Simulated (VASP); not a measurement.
# Mesh, vacuum, cutoff and functional for a few sheets of MgI2, part 2 of 4

Aim: find which settings matter for a slab model of a few sheets of MgI2, and what they cost.

VASP 6.6.1, plane waves and PAW; the level of theory is named at each step.

So far, highest filled level below the vacuum (eV): step 2 (the base run) 6.30; step 3 (another mesh, mesh points along a 3, k-mesh 3×3×1) 6.27.

## 4. Another mesh, mesh points along a 6, k-mesh 6×6×1

Level of this step: PBE; plane waves and PAW (I, Mg) (VASP).

INCAR

```
SYSTEM = MgI2
PREC = Normal
ENCUT = 350
EDIFF = 1E-06
NELM = 120
ISMEAR = 0
SIGMA = 0.05
LREAL = .FALSE.
ALGO = Normal
GGA = PE
NBANDS = 22
LORBIT = 11
LWAVE = .FALSE.
LCHARG = .FALSE.
KPAR = 4
LASPH = .TRUE.
IDIPOL = 3
LDIPOL = .TRUE.
DIPOL = 0.5 0.5 0.5
LVHAR = .TRUE.
LVACPOTAV = .TRUE.
```

POSCAR

```
MgI2
1.0
    4.1400000000      0.0000000000      0.0000000000
   -2.0700000000      3.5853451720      0.0000000000
    0.0000000000      0.0000000000     25.3200000000
I Mg
4 2
Direct
    0.3333333330      0.6666666670      0.7037914690
    0.6666666670      0.3333333330      0.5679304900
    0.3333333330      0.6666666670      0.4320695100
    0.6666666670      0.3333333330      0.2962085310
    0.0000000000      0.0000000000      0.6358609790
    0.0000000000      0.0000000000      0.3641390210
```

KPOINTS

```
Automatic mesh
0
Gamma
6 6 1
0 0 0
```

The projector-augmented-wave data sets are I and Mg (PBE family, release 64).

Started as:

```sh
$ mpirun -np 4 vasp_std
```

Log:

```text
[... set-up lines as in an earlier step ...]
 entering main loop
       N       E                     dE             d eps       ncg     rms          rms(c)
DAV:   1     0.188133068394E+03    0.18813E+03   -0.82902E+03   308   0.782E+02
DAV:   2     0.714590482857E+01   -0.18099E+03   -0.17420E+03   486   0.152E+02
DAV:   3    -0.148466067288E+02   -0.21993E+02   -0.21868E+02   380   0.609E+01
DAV:   4    -0.157158430311E+02   -0.86924E+00   -0.86866E+00   442   0.150E+01
[...]
DAV:  19    -0.154019055544E+02   -0.32611E-05   -0.32397E-08   232   0.847E-04    0.269E-03
DAV:  20    -0.154019090304E+02   -0.34760E-05   -0.65347E-08   238   0.963E-04    0.336E-04
DAV:  21    -0.154019097494E+02   -0.71910E-06   -0.16132E-08   214   0.510E-04
 [... a notice as in an earlier step ...]

   1 F= -.15401910E+02 E0= -.15401910E+02  d E =-.183446E-13
```

The job ended after 13 s (4 MPI ranks of Intel Xeon 6975P-C (Granite Rapids), shared host; peak memory 0.84 GiB).

OUTCAR, selected parts (step 4):

```text
  Total        0.8661823      0.8661823     -0.3145801      0.0000000      0.0000000     -0.0000000
  in kB        3.6925372      3.6925372     -1.3410558      0.0000000      0.0000000     -0.0000000
  external PRESSURE =       2.0146729 kB  Pullay stress =       0.0000000 kB

 POSITION                                       TOTAL-FORCE (eV/Angst)
 -----------------------------------------------------------------------------------
     -0.00000      2.39023     17.82000        -0.000000      0.000000     -0.124657
      2.07000      1.19512     14.38000        -0.000000      0.000000      0.255972
     -0.00000      2.39023     10.94000         0.000000      0.000000     -0.255972
      2.07000      1.19512      7.50000         0.000000     -0.000000      0.124657
      0.00000      0.00000     16.10000         0.000000     -0.000000      0.015714
      0.00000      0.00000      9.22000         0.000000      0.000000     -0.015714
 -----------------------------------------------------------------------------------
    total drift:                                0.000000     -0.000000      0.000000

  FREE ENERGIE OF THE ION-ELECTRON SYSTEM (eV)
  ---------------------------------------------------
  free  energy   TOTEN  =       -15.4019097494 eV

  energy  without entropy=      -15.4019097494  energy(sigma->0) =      -15.40190975

[... 1 part as in an earlier step ...]

[... 2 further parts left out ...]
[key lines of the parts left out:]
E-fermi :  -1.3601
```

Against the base run its depth below the vacuum changes by -0.00 eV and the energy by +0.4 meV an atom.

## 5. Another mesh, mesh points along a 12, k-mesh 12×12×1

INCAR is that of step 4.

POSCAR is that of step 4.

KPOINTS

```
Automatic mesh
0
Gamma
12 12 1
0 0 0
```

Started as:

```sh
$ mpirun -np 4 vasp_std
```

Log:

```text
[... set-up lines as in an earlier step ...]
 entering main loop
       N       E                     dE             d eps       ncg     rms          rms(c)
DAV:   1     0.188373988717E+03    0.18837E+03   -0.84618E+03   836   0.785E+02
DAV:   2     0.784764693740E+01   -0.18053E+03   -0.17305E+03  1244   0.154E+02
DAV:   3    -0.148048526206E+02   -0.22652E+02   -0.22560E+02  1058   0.614E+01
DAV:   4    -0.157170046521E+02   -0.91215E+00   -0.91171E+00  1198   0.153E+01
[...]
DAV:  19    -0.154043441194E+02   -0.31798E-05   -0.31936E-08   640   0.836E-04    0.278E-03
DAV:  20    -0.154043475738E+02   -0.34545E-05   -0.60948E-08   628   0.924E-04    0.277E-04
DAV:  21    -0.154043483529E+02   -0.77902E-06   -0.19777E-08   640   0.550E-04
 [... a notice as in an earlier step ...]

   1 F= -.15404348E+02 E0= -.15404348E+02  d E =-.822553E-14
```

It took 16 s on 4 MPI ranks; peak memory 1 GiB; 61 s of CPU time.

From OUTCAR (step 5):

```text
  Total        0.8471613      0.8471613     -0.3105851      0.0000000      0.0000000      0.0000000
  in kB        3.6114508      3.6114508     -1.3240250      0.0000000      0.0000000      0.0000000
  external PRESSURE =       1.9662922 kB  Pullay stress =       0.0000000 kB

 POSITION                                       TOTAL-FORCE (eV/Angst)
 -----------------------------------------------------------------------------------
     -0.00000      2.39023     17.82000        -0.000000     -0.000000     -0.124113
      2.07000      1.19512     14.38000        -0.000000     -0.000000      0.255479
     -0.00000      2.39023     10.94000         0.000000     -0.000000     -0.255479
      2.07000      1.19512      7.50000         0.000000      0.000000      0.124113
      0.00000      0.00000     16.10000        -0.000000     -0.000000      0.015757
      0.00000      0.00000      9.22000        -0.000000      0.000000     -0.015757
 -----------------------------------------------------------------------------------
    total drift:                                0.000000     -0.000000      0.000000

  FREE ENERGIE OF THE ION-ELECTRON SYSTEM (eV)
  ---------------------------------------------------
  free  energy   TOTEN  =       -15.4043483529 eV

  energy  without entropy=      -15.4043483529  energy(sigma->0) =      -15.40434835

[... 1 part as in an earlier step ...]

[... 2 further parts left out ...]
[key lines of the parts left out:]
E-fermi :  -1.3627
```

Against the base run its depth below the vacuum changes by +0.00 eV and the energy by -0.0 meV an atom.

## 6. Side by side

Times are for 4 MPI ranks of Intel Xeon 6975P-C (Granite Rapids), shared host. Results by setting:

```tsv
no.	mesh points along a	highest filled level below the vacuum (eV)	energy at zero smearing (eV)	time	memory (GiB)
1	3	6.268	-15.12	7.4 s	0.49
2	6	6.301	-15.40	13 s	0.84
3	12	6.302	-15.40	16 s	1.0
```

## 7. Another vacuum, vacuum width 5

Too little vacuum lets the faces of neighbouring images overlap, and too much only costs plane waves.

INCAR is that of step 5.

POSCAR

```
MgI2
1.0
    4.1400000000      0.0000000000      0.0000000000
   -2.0700000000      3.5853451720      0.0000000000
    0.0000000000      0.0000000000     15.3199999902
I Mg
4 2
Direct
    0.3333333330      0.6666666670      0.8368146213
    0.6666666670      0.3333333330      0.6122715410
    0.3333333330      0.6666666670      0.3877284590
    0.6666666670      0.3333333330      0.1631853787
    0.0000000000      0.0000000000      0.7245430803
    0.0000000000      0.0000000000      0.2754569197
```

KPOINTS

```
Automatic mesh
0
Gamma
9 9 1
0 0 0
```

Started as:

```sh
$ mpirun -np 4 vasp_std
```

Log:

```text
[... set-up lines as in an earlier step ...]
 entering main loop
       N       E                     dE             d eps       ncg     rms          rms(c)
DAV:   1     0.154825491527E+03    0.15483E+03   -0.91075E+03   528   0.831E+02
DAV:   2    -0.161821223537E+01   -0.15644E+03   -0.15070E+03   778   0.154E+02
DAV:   3    -0.153378411393E+02   -0.13720E+02   -0.13673E+02   660   0.521E+01
DAV:   4    -0.157298916943E+02   -0.39205E+00   -0.39182E+00   768   0.106E+01
DAV:   5    -0.157337813831E+02   -0.38897E-02   -0.38894E-02   648   0.124E+00    0.558E+00
DAV:   6    -0.154634094984E+02    0.27037E+00   -0.34794E-01   618   0.239E+00    0.391E+00
DAV:   7    -0.154205156352E+02    0.42894E-01   -0.41793E-01   576   0.271E+00    0.827E-01
DAV:   8    -0.154080279510E+02    0.12488E-01   -0.50407E-02   612   0.976E-01    0.457E-01
DAV:   9    -0.154084890248E+02   -0.46107E-03   -0.46900E-03   648   0.355E-01    0.309E-01
DAV:  10    -0.154083778395E+02    0.11119E-03   -0.32231E-04   630   0.115E-01    0.862E-02
DAV:  11    -0.154083874693E+02   -0.96298E-05   -0.91262E-05   636   0.413E-02    0.752E-02
DAV:  12    -0.154083875120E+02   -0.42693E-07   -0.13209E-05   642   0.179E-02    0.390E-02
DAV:  13    -0.154083876874E+02   -0.17535E-06   -0.94414E-07   444   0.451E-03
 -----------------------------------------------------------------------------
|                                                                             |
|           W    W    AA    RRRRR   N    N  II  N    N   GGGG   !!!           |
|           W    W   A  A   R    R  NN   N  II  NN   N  G    G  !!!           |
|           W    W  A    A  R    R  N N  N  II  N N  N  G       !!!           |
|           W WW W  AAAAAA  RRRRR   N  N N  II  N  N N  G  GGG   !            |
|           WW  WW  A    A  R   R   N   NN  II  N   NN  G    G                |
|           W    W  A    A  R    R  N    N  II  N    N   GGGG   !!!           |
|                                                                             |
|     The minimum charge density times volume of the cell along the axis      |
|     of the dipole correction is larger 1E-1, which could mean that your     |
|     workfunction is not accurate as there is no field free region in        |
|     your cell. Please consider either increasing the size of your cell      |
|     along the dipole correction (vacuum dimension) or perhaps               |
|     increasing the precision of your calculation.                           |
|                                                                             |
 -----------------------------------------------------------------------------

 [... a notice as in an earlier step ...]

   1 F= -.15408388E+02 E0= -.15408388E+02  d E =-.881019E-15
 -----------------------------------------------------------------------------
|                                                                             |
|           W    W    AA    RRRRR   N    N  II  N    N   GGGG   !!!           |
|           W    W   A  A   R    R  NN   N  II  NN   N  G    G  !!!           |
|           W    W  A    A  R    R  N N  N  II  N N  N  G       !!!           |
|           W WW W  AAAAAA  RRRRR   N  N N  II  N  N N  G  GGG   !            |
|           WW  WW  A    A  R   R   N   NN  II  N   NN  G    G                |
|           W    W  A    A  R    R  N    N  II  N    N   GGGG   !!!           |
|                                                                             |
|     The minimum charge density times volume of the cell along the axis      |
|     of the dipole correction is larger 1E-1, which could mean that your     |
|     workfunction is not accurate as there is no field free region in        |
|     your cell. Please consider either increasing the size of your cell      |
|     along the dipole correction (vacuum dimension) or perhaps               |
|     increasing the precision of your calculation.                           |
|                                                                             |
 -----------------------------------------------------------------------------

 [... a notice as in an earlier step ...]
```

Run time: 7.2 s. Hardware: 4 MPI ranks; peak memory 0.69 GiB; 26 s of CPU time.

From OUTCAR (step 7):

```text
   ENCUT  =  350.0 eV  25.72 Ry    5.07 a.u.   6.32  6.32 23.37*2*pi/ulx,y,z

   NELECT =      32.0000    total number of electrons

 dipolmoment           0.000000      0.000000     -0.000000 electrons x Angstroem

 E-fermi :   1.7122

 k-point     1 :       0.0000    0.0000    0.0000
  band No.  band energies     occupation
    ...
     12       1.2059      2.00000
     13       1.3915      2.00000
     14       1.3915      2.00000
     15       1.4505      2.00000
     16       1.4505      2.00000
     17       5.1156      0.00000
     18       5.9516      0.00000
     19       6.3506      0.00000
     20       6.3648      0.00000
     21       7.9267      0.00000
    ...

  Total        0.8418736      0.8418736     -0.3443898     -0.0000000      0.0000000     -0.0000000
  in kB        5.9315391      5.9315391     -2.4264469     -0.0000000      0.0000000     -0.0000000
  external PRESSURE =       3.1455438 kB  Pullay stress =       0.0000000 kB

 POSITION                                       TOTAL-FORCE (eV/Angst)
 -----------------------------------------------------------------------------------
     -0.00000      2.39023     12.82000        -0.000000      0.000000     -0.120303
      2.07000      1.19512      9.38000        -0.000000      0.000000      0.255535
     -0.00000      2.39023      5.94000         0.000000      0.000000     -0.255535
      2.07000      1.19512      2.50000         0.000000     -0.000000      0.120303
      0.00000      0.00000     11.10000         0.000000      0.000000      0.015718
      0.00000      0.00000      4.22000        -0.000000      0.000000     -0.015718
 -----------------------------------------------------------------------------------
    total drift:                               -0.000000      0.000000     -0.000000

  FREE ENERGIE OF THE ION-ELECTRON SYSTEM (eV)
  ---------------------------------------------------
  free  energy   TOTEN  =       -15.4083876874 eV

  energy  without entropy=      -15.4083876874  energy(sigma->0) =      -15.40838769

[... 2 parts as in an earlier step ...]

[... 14 further parts left out ...]
```

Numbers from this step:

```yaml
electronic_cycles: 13
free_energy_toten: -15.41 eV
fermi_energy: 1.712 eV
gap_on_the_k_mesh: 3.529 eV
least_direct_gap_on_the_k_mesh: 3.665 eV
```

Force by atom:

```tsv
atom	x (eV/Å)	y (eV/Å)	z (eV/Å)	size
I1	0.000	0.000	-0.120	0.120
I2	0.000	0.000	0.256	0.256
I3	0.000	0.000	-0.256	0.256
I4	0.000	0.000	0.120	0.120
Mg5	0.000	0.000	0.016	0.016
Mg6	0.000	0.000	-0.016	0.016
```

The program found no flat vacuum in this gap and printed no vacuum level, so no level below the vacuum can be given.

## 8. Another vacuum, vacuum width 8

INCAR is that of step 7.

POSCAR

```
MgI2
1.0
    4.1400000000      0.0000000000      0.0000000000
   -2.0700000000      3.5853451720      0.0000000000
    0.0000000000      0.0000000000     18.3199999902
I Mg
4 2
Direct
    0.3333333330      0.6666666670      0.7816593885
    0.6666666670      0.3333333330      0.5938864633
    0.3333333330      0.6666666670      0.4061135367
    0.6666666670      0.3333333330      0.2183406115
    0.0000000000      0.0000000000      0.6877729252
    0.0000000000      0.0000000000      0.3122270748
```

KPOINTS is that of step 7.

Started as:

```sh
$ mpirun -np 4 vasp_std
```

Log:

```text
[... set-up lines as in an earlier step ...]
 entering main loop
       N       E                     dE             d eps       ncg     rms          rms(c)
DAV:   1     0.161669419839E+03    0.16167E+03   -0.88308E+03   528   0.816E+02
DAV:   2     0.855616307923E+00   -0.16081E+03   -0.15424E+03   784   0.152E+02
DAV:   3    -0.151728239540E+02   -0.16028E+02   -0.15977E+02   666   0.552E+01
DAV:   4    -0.157227912202E+02   -0.54997E+00   -0.54973E+00   750   0.122E+01
[...]
DAV:  13    -0.154035413072E+02   -0.37225E-05   -0.17944E-06   484   0.645E-03    0.596E-03
DAV:  14    -0.154035479381E+02   -0.66309E-05   -0.44521E-06   590   0.986E-03    0.276E-02
DAV:  15    -0.154035474965E+02    0.44151E-06   -0.56875E-07   456   0.381E-03
 [... a notice as in an earlier step ...]

   1 F= -.15403547E+02 E0= -.15403547E+02  d E =-.258154E-12
 [... a notice as in an earlier step ...]
```

Run time: 8.8 s. Hardware: 4 MPI ranks; peak memory 0.76 GiB; 32 s of CPU time.

From OUTCAR (step 8):

```text
  Total        0.8596366      0.8596366     -0.2988161      0.0000000      0.0000000      0.0000000
  in kB        5.0648743      5.0648743     -1.7605880      0.0000000      0.0000000      0.0000000
  external PRESSURE =       2.7897202 kB  Pullay stress =       0.0000000 kB

 POSITION                                       TOTAL-FORCE (eV/Angst)
 -----------------------------------------------------------------------------------
     -0.00000      2.39023     14.32000         0.000000     -0.000000     -0.123729
      2.07000      1.19512     10.88000         0.000000     -0.000000      0.255509
     -0.00000      2.39023      7.44000        -0.000000      0.000000     -0.255509
      2.07000      1.19512      4.00000         0.000000      0.000000      0.123729
      0.00000      0.00000     12.60000         0.000000     -0.000000      0.016201
      0.00000      0.00000      5.72000        -0.000000      0.000000     -0.016201
 -----------------------------------------------------------------------------------
    total drift:                                0.000000     -0.000000     -0.000000

  FREE ENERGIE OF THE ION-ELECTRON SYSTEM (eV)
  ---------------------------------------------------
  free  energy   TOTEN  =       -15.4035474965 eV

  energy  without entropy=      -15.4035474965  energy(sigma->0) =      -15.40354750

[... 1 part as in an earlier step ...]

[... 2 further parts left out ...]
[key lines of the parts left out:]
E-fermi :   0.4129
```

The program found no flat vacuum in this gap and printed no vacuum level, so no level below the vacuum can be given.

## 9. Another vacuum, vacuum width 24

INCAR is that of step 8.

POSCAR

```
MgI2
1.0
    4.1400000000      0.0000000000      0.0000000000
   -2.0700000000      3.5853451720      0.0000000000
    0.0000000000      0.0000000000     34.3199999902
I Mg
4 2
Direct
    0.3333333330      0.6666666670      0.6503496502
    0.6666666670      0.3333333330      0.5501165503
    0.3333333330      0.6666666670      0.4498834497
    0.6666666670      0.3333333330      0.3496503498
    0.0000000000      0.0000000000      0.6002330999
    0.0000000000      0.0000000000      0.3997669001
```

KPOINTS is that of step 8.

Started as:

```sh
$ mpirun -np 4 vasp_std
```

Log:

```text
[... set-up lines as in an earlier step ...]
 entering main loop
       N       E                     dE             d eps       ncg     rms          rms(c)
DAV:   1     0.203838606701E+03    0.20384E+03   -0.79235E+03   528   0.752E+02
DAV:   2     0.128330801231E+02   -0.19101E+03   -0.18284E+03   842   0.149E+02
DAV:   3    -0.146135856721E+02   -0.27447E+02   -0.27310E+02   648   0.647E+01
DAV:   4    -0.157115355394E+02   -0.10979E+01   -0.10969E+01   740   0.166E+01
[...]
DAV:  19    -0.154047849647E+02   -0.28107E-05   -0.29857E-08   420   0.779E-04    0.210E-03
DAV:  20    -0.154047893006E+02   -0.43359E-05   -0.62978E-08   414   0.883E-04    0.386E-04
DAV:  21    -0.154047901869E+02   -0.88625E-06   -0.14009E-08   420   0.471E-04
 [... a notice as in an earlier step ...]

   1 F= -.15404790E+02 E0= -.15404790E+02  d E =-.551937E-12
```

The job ended after 20 s (4 MPI ranks; peak memory 1.1 GiB).

From OUTCAR (step 9):

```text
  Total        0.8465674      0.8465674     -0.3087785      0.0000000      0.0000000      0.0000000
  in kB        2.6625239      2.6625239     -0.9711337      0.0000000      0.0000000      0.0000000
  external PRESSURE =       1.4513047 kB  Pullay stress =       0.0000000 kB

 POSITION                                       TOTAL-FORCE (eV/Angst)
 -----------------------------------------------------------------------------------
     -0.00000      2.39023     22.32000        -0.000000      0.000000     -0.123565
      2.07000      1.19512     18.88000         0.000000     -0.000000      0.255157
     -0.00000      2.39023     15.44000        -0.000000      0.000000     -0.255157
      2.07000      1.19512     12.00000        -0.000000     -0.000000      0.123565
      0.00000      0.00000     20.60000        -0.000000      0.000000      0.015769
      0.00000      0.00000     13.72000        -0.000000     -0.000000     -0.015769
 -----------------------------------------------------------------------------------
    total drift:                                0.000000      0.000000      0.000000

  FREE ENERGIE OF THE ION-ELECTRON SYSTEM (eV)
  ---------------------------------------------------
  free  energy   TOTEN  =       -15.4047901869 eV

  energy  without entropy=      -15.4047901869  energy(sigma->0) =      -15.40479019

[... 1 part as in an earlier step ...]

[... 2 further parts left out ...]
[key lines of the parts left out:]
E-fermi :  -2.6127
```

Against the base run its depth below the vacuum changes by +0.00 eV and the energy by -0.1 meV an atom.

## 10. Comparing the runs

Times are for 4 MPI ranks of Intel Xeon 6975P-C (Granite Rapids), shared host. The series side by side:

```tsv
no.	vacuum width	electronic cycles	least direct gap on the k-mesh (eV)	time	memory (GiB)
1	5	13	3.665	7.2 s	0.69
2	8	15	3.77	8.8 s	0.76
3	24	21	3.801	20 s	1.1
```

[end of part 2 of 4]

[Lines on the potential files, build, host, timing and source positions are cut from VASP's logs without a mark.]

[Logs are printed without paths, hosts, clocks, repeated set-up lines and the standing remarks that a program may print on its own settings, such as how far it seeks lower states.]

[Hosts, paths, dates, database ids (printed as entryN), source tags and the programs' standing remarks are cut or masked in the printed files.]

[In band tables of VASP the shares of atoms and orbitals are scaled to a sum of 1 inside the atoms' spheres.]

[Runs that stopped without an error message from VASP are left out.]
